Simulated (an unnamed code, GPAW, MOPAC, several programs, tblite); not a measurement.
**SnCl2 (1T monolayer) from semi-empirical methods to plane-wave DFT**

SnCl2 as a 1T monolayer, relaxed with r2SCAN in the unnamed code, was computed with several methods. In-plane lattice: a = 4.257 Å, b = 4.257 Å, γ = 120.0°; thickness between the outer nuclei 2.97 Å. Sn is surrounded by 6 Cl at 2.87 Å; Cl is surrounded by 3 Sn at 2.87 Å. The calculation is spin-unpolarised, and the structure need not be a phase that has been made.

```yaml
crystal:
  lattice:
    - [4.25678, 0.00000, 0.00000]
    - [-2.12839, 3.68648, 0.00000]
    - [0.00000, 0.00000, 29.48493]
  atoms:
    - { symbol: Sn, position: [0.00000, 0.00000, 0.30524] }
    - { symbol: Cl, position: [0.33333, 0.66667, 0.35558] }
    - { symbol: Cl, position: [0.66667, 0.33333, 0.25490] }
```
Periodic in the plane only; c spans the vacuum.

Gaps and times are for a single point on this cell. Times are rough, from shared hosts (Arm Neoverse V1), and each method has its own mesh and cell size. PM6 (MOPAC), PM7 (MOPAC), GFN1-xTB (tblite), GFN2-xTB (tblite) treat a cluster of cells at its zone centre, which samples few k points: where these miss a band edge, the gap comes out too large for that reason alone. Gaps from k meshes are read at a limited set of points (mesh, symmetry points, PBE's band edges), so each method's own least gap may be somewhat smaller. xTB and the PM methods were fitted mostly to molecules, and can miss a solid's gap by electronvolts. Minimal bases can be far off for gaps. GLLB-SC's gap includes the derivative discontinuity. d marks a direct gap, i an indirect one (no mark: not told apart).

| method | kind | gap (eV) | atoms computed | processor time |
| --- | --- | --- | --- | --- |
| GFN1-xTB (tblite) | tight binding | 4.52 | 27 | – |
| PM7 (MOPAC) | semi-empirical | 7.13 | 27 | – |
| PM6 (MOPAC) | semi-empirical | 6.45 | 27 | – |
| GFN2-xTB (tblite) | tight binding | 5.67 | 27 | – |
| light PBE (260 eV and a coarse mesh) | light plane-wave | 2.37 i | 3 | 3.5 s |
| PBE/single zeta (GPAW) | small basis | 2.02 i | 3 | – |
| PBE | semilocal | 2.35 i | 3 | 16 s |
| GLLB-SC (GPAW) | model potential | 4.11 | 3 | – |
| r2SCAN | semilocal | 2.64 i | 3 | 43 s |

Against r2SCAN (2.64 eV) and with closed or daggered gaps left aside, the nearest gap at the points sampled is that of light PBE (260 eV and a coarse mesh) (-0.27 eV) and the farthest that of PM7 (MOPAC) (+4.49 eV). r2SCAN is only a yardstick of convenience: semilocal gaps usually lie below measured ones, which GLLB-SC and hybrids aim to mend.

No spin-orbit coupling is included; it can move band edges with weight on the heavy atoms by tenths of an eV.
